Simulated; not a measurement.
Trial structures of PrSi: starts and ends

These are results of DFT PBE, scalar-relativistic, plane waves, PAW, and for the lanthanide a 4f-in-core norm-conserving potential, in the program, not measurements. All cells share a 660 eV cutoff and Γ-centred k meshes spaced at most about 0.3 Å⁻¹ (about 0.25 or finer for metals, 2π included). No spin polarisation in the final relaxations.

Each guess was relaxed in cell and atoms at zero pressure, within the symmetry of its start. All energies are static (0 K, no zero-point motion). Coordination counts Si atoms around Pr (those within 1.25 times the shortest such distance or 1.15 times the sum of covalent radii, 1.27 where that leaves under three).

| guess | made from | start group | V start (Å³/atom) | end group | V end (Å³/atom) | coordination at the end | gap on mesh (eV) | E over the lowest end (meV/atom) |
| --- | --- | --- | --- | --- | --- | --- | --- | --- |
| 1 | random cell | P6/mmm | 23.4 | P6/mmm | 28.1 | Pr 2 | 0 | 1070 |
| 2 | AgI type | Fm-3m | 19.1 | Fm-3m (rock salt) | 28.0 | Pr 6 | 0 | 0 |
| 3 | ZrPd type | Pm-3m | 26.9 | Pm-3m (caesium chloride) | 25.0 | Pr 8 | 0 | 76 |
| 4 | CrRh type | P-6m2 | 23.3 | ? | ? | ? | ? | ? |

Guess 4 as it starts:

```
CELL_PARAMETERS angstrom
3.24086 0.00000 0.00000
-1.62043 2.80666 0.00000
0.00000 0.00000 5.11584
ATOMIC_POSITIONS crystal
Pr 0.66667 0.33333 0.50000
Si 0.33333 0.66667 0.00000
```

Task: Predict the end of this guess and its energy over the lowest end.

Result: It ends in the tungsten carbide type, space group P-6m2 (No. 187), with a = 3.898 Å, c = 4.221 Å, 27.8 Å³/atom and no gap; its coordination is Pr 6. It lies 242 meV/atom over the lowest end, above guess 3 and below guess 1. Counting Si atoms around Pr, this end and the lowest (guess 2) both have Pr 6.

```cif
data_structure
_symmetry_space_group_name_H-M 'P-6m2'
_symmetry_Int_Tables_number 187
_cell_length_a 3.8982
_cell_length_b 3.8982
_cell_length_c 4.2211
_cell_angle_alpha 90.000
_cell_angle_beta 90.000
_cell_angle_gamma 120.000
_cell_volume 55.55
loop_
_atom_site_label
_atom_site_type_symbol
_atom_site_symmetry_multiplicity
_atom_site_Wyckoff_symbol
_atom_site_fract_x
_atom_site_fract_y
_atom_site_fract_z
_atom_site_occupancy
Pr1 Pr 1 f 0.66667 0.33333 0.50000 1
Si1 Si 1 c 0.33333 0.66667 0.00000 1
```

Energies over the elements count from the elements' standard structures at the same level, with no fitted energy shifts.

Task: Is the lowest end bound against the elements?

Result: Yes: its formation energy is −0.41 eV/atom. Whether it is stable depends on the other phases of the system, which aren't compared here.

Cells relaxed within their symmetry can be saddle points. A lower structure may well exist outside this small set. Some structure types and database cells were kept out of the candidates from the start, so a known form may be missing.

The lanthanide is trivalent by construction, without f bands, f moments or other valences. The reference runs of the other elements, and any phases without the lanthanide, used 420 eV, which shifts energies against them by under 10 meV/atom. The lanthanide's reference is the lowest of its hcp, dhcp and fcc cells.

Timing: 4 of the runs behind this (PBE cell relaxation; inputs of 2 atoms) needed 20 s to 3.3 min of wall time each, on one thread of Arm Neoverse V2. Launch command: `dft run input.yaml --threads 1 --pin off --max-ram 2560MiB --backend cpu --events-out ev --progress --plain --runs-dir out`. The hosts were shared with other jobs. The program was a development build.
